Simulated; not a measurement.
IrO2 at a changed volume: ¹⁹¹Ir nuclear quadrupole resonance

Cell: a structure deposited in the COD, relaxed with PBE at fixed cell and then changed (volume scaled by 0.94, ions relaxed).

```cif
data_structure
_symmetry_space_group_name_H-M 'P 1'
_symmetry_Int_Tables_number 1
_cell_length_a 4.4072
_cell_length_b 4.4072
_cell_length_c 3.0818
_cell_angle_alpha 90.000
_cell_angle_beta 90.000
_cell_angle_gamma 90.000
_cell_volume 59.86
loop_
_atom_site_label
_atom_site_type_symbol
_atom_site_fract_x
_atom_site_fract_y
_atom_site_fract_z
_atom_site_occupancy
Ir1 Ir 0.00000 0.00000 0.00000 1
Ir2 Ir 0.50000 0.50000 0.50000 1
O3 O 0.30747 0.30747 0.00000 1
O4 O 0.19253 0.80747 0.50000 1
O5 O 0.69253 0.69253 0.00000 1
O6 O 0.80747 0.19253 0.50000 1
```

Atom numbers follow the list; atoms alike are taken as one site, whose name carries the number of the first.

All values are calculated (DFT, PBE, plane waves and PAW, scalar-relativistic, collinear spin, 420 eV cutoff, Γ-centred 10×10×15 k-points, Fermi–Dirac smearing 0.05 eV), not measured. Start moments as typed (μB): 1 on each Ir, none on the rest.

¹⁹¹Ir: I = 3/2, Q = 816.0 mb (year-2017 value). Static lattice, zero field.

Problem. At which frequencies do the ¹⁹¹Ir NQR lines lie?

Solution. For I = 3/2 there is one line, ν = (|C_Q|/2)(1 + η²/3)^½.

```json
{"site": "Ir", "atoms": "1, 2", "V_zz (10²¹ V/m²)": "-13.83", "C_Q (MHz)": "-273", "η": "0.90", "line frequencies (MHz)": "153.8"}
```

Problem. And for 193Ir (I = 3/2, Q = 751.0 mb) on Ir?

Solution. C_Q scales with Q to -251 MHz, with lines at 141.6 MHz.

The run finds no gap above 0.1 eV (a metal, or nearly one), so the gradients can move by 10 % or more with the k-mesh. Spin–orbit coupling is left out, which by the program's warning shifts gradients at and beside heavy atoms such as Ir by some per cent, and by up to a factor of two. Semilocal functionals can leave a metal where correlation in the d or f shell opens a gap in the real compound, and that would change the values at and beside Ir. At this changed cell the PBE pressure is 29 GPa. The start moments die out, and the run ends without spin.

The relaxation (3 steps) took 46 s of wall time (45 s of CPU time) and 0.94 GiB at its peak, on 1 thread of Intel Xeon 6975P-C (Granite Rapids) (x86_64; 16 cores open to the job, memory cap 3.0 GiB, no GPU), a shared host with a load of 0.1 a core.
